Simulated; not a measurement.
# Structures of CsBi3: which is lowest?

Plane-wave DFT with scalar-relativistic PAW potentials, cutoff 420 eV, Γ-centred meshes chosen by cell and gap, Gaussian smearing with energies taken to zero width. Every cell was relaxed (cell and atoms) in a run of its own, within the symmetry of its start. Functional: PBE.

Relaxed structures (starts from databases or built by putting these elements on another compound's sites):
A. I4/mmm, 4 atoms in the computed cell, a = 5.400 Å, c = 10.005 Å; sites (symmetry × multiplicity) Cs 4/mmm × 2, Bi -4m2 × 4 + 4/mmm × 2; start: built
B. Pm-3n, 8 atoms in the computed cell, a = 6.707 Å; sites (symmetry × multiplicity) Cs m-3. × 2, Bi -4m.2 × 6; start: built
C. Pm-3m, 4 atoms in the computed cell, a = 5.246 Å; sites (symmetry × multiplicity) Cs m-3m × 1, Bi 4/mm.m × 3; start: built

Rank them by energy. Could pressure change the order?

| structure | group | E − E(lowest) (meV/atom) | V (Å³/atom) | gap on mesh (eV) |
| --- | --- | --- | --- | --- |
| C | Pm-3m | 0.0 | 36.10 | 0.00 |
| A | I4/mmm | 22.6 | 36.47 | 0.00 |
| B | Pm-3n | 195 | 37.71 | 0.00 |

C is lowest, 23 meV/atom under A. The lowest is also the densest of these, so pressure wouldn't bring one of the others in at first order. Other structures may lie lower than all of these, and vibrations aren't counted.

Spin-orbit coupling is left out, which matters for the bands of heavy elements. For Tl, Pb and Bi spin-orbit coupling shifts energies too.

Time and hardware: 3 timed runs behind this (PBE cell relaxation; inputs of 4 to 8 atoms) took 44 s to 9 min of wall time each, on one thread of Arm Neoverse V1. Launch command: `dft run input.yaml --threads 1 --pin off --max-ram 2560MiB --backend cpu --events-out ev --progress --plain --runs-dir out`. The hosts were shared, so the times are rough. The program was a development build.
